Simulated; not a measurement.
Method: DFT PBE, scalar-relativistic, plane waves, PAW. Several structures of Y3F were relaxed, and the powder pattern of one of them was computed from 10° to 70° in 2θ (λ = 1.5406 Å; lines under 1 % are left out).

Cu Kα1 powder pattern (kinematic, no thermal factors).
```csv
2θ (°),relative intensity
15.77,19
22.38,8
25.58,3
30.19,8
31.85,61
34.24,100
35.73,5
41.29,4
44.46,6
45.67,22
48.61,1
51.43,2
52.55,7
53.07,2
55.22,2
55.72,2
57.81,1
58.30,41
59.30,1
62.78,16
65.18,2
65.63,2
66.57,7
```

Question: Which structure gives it?
1.

```
Y F
1.0
     0.00000    3.83664    3.83664
     3.83664    0.00000    3.83664
     3.83664    3.83664    0.00000
Y F
3 1
Direct
  0.50000 0.50000 0.50000
  0.25000 0.25000 0.25000
  0.75000 0.75000 0.75000
  0.00000 0.00000 0.00000
```

2.

```
Y F
1.0
     4.81751    0.00000    0.00000
     0.00000    4.81751    0.00000
     0.00000    0.00000    4.81751
Y F
3 1
Direct
  0.00000 0.50000 0.50000
  0.50000 0.00000 0.50000
  0.50000 0.50000 0.00000
  0.00000 0.00000 0.00000
```

3.

```
Y F
1.0
     5.61441    0.00000    0.00000
     0.00000    5.61441    0.00000
     0.00000    0.00000    3.48006
Y F
3 1
Direct
  0.00000 0.50000 0.50000
  0.50000 0.00000 0.50000
  0.50000 0.50000 0.00000
  0.00000 0.00000 0.00000
```

Answer: 3. Its strongest line, at 2θ = 34.24°, has d = λ/(2 sin θ) = 2.617 Å and is the (1 1 1) reflection of the conventional P4/mmm cell with a = 5.614 Å, c = 3.480 Å. The others have their strongest lines at 33.0° (1); 32.2° (2).

The cells needn't be stable.
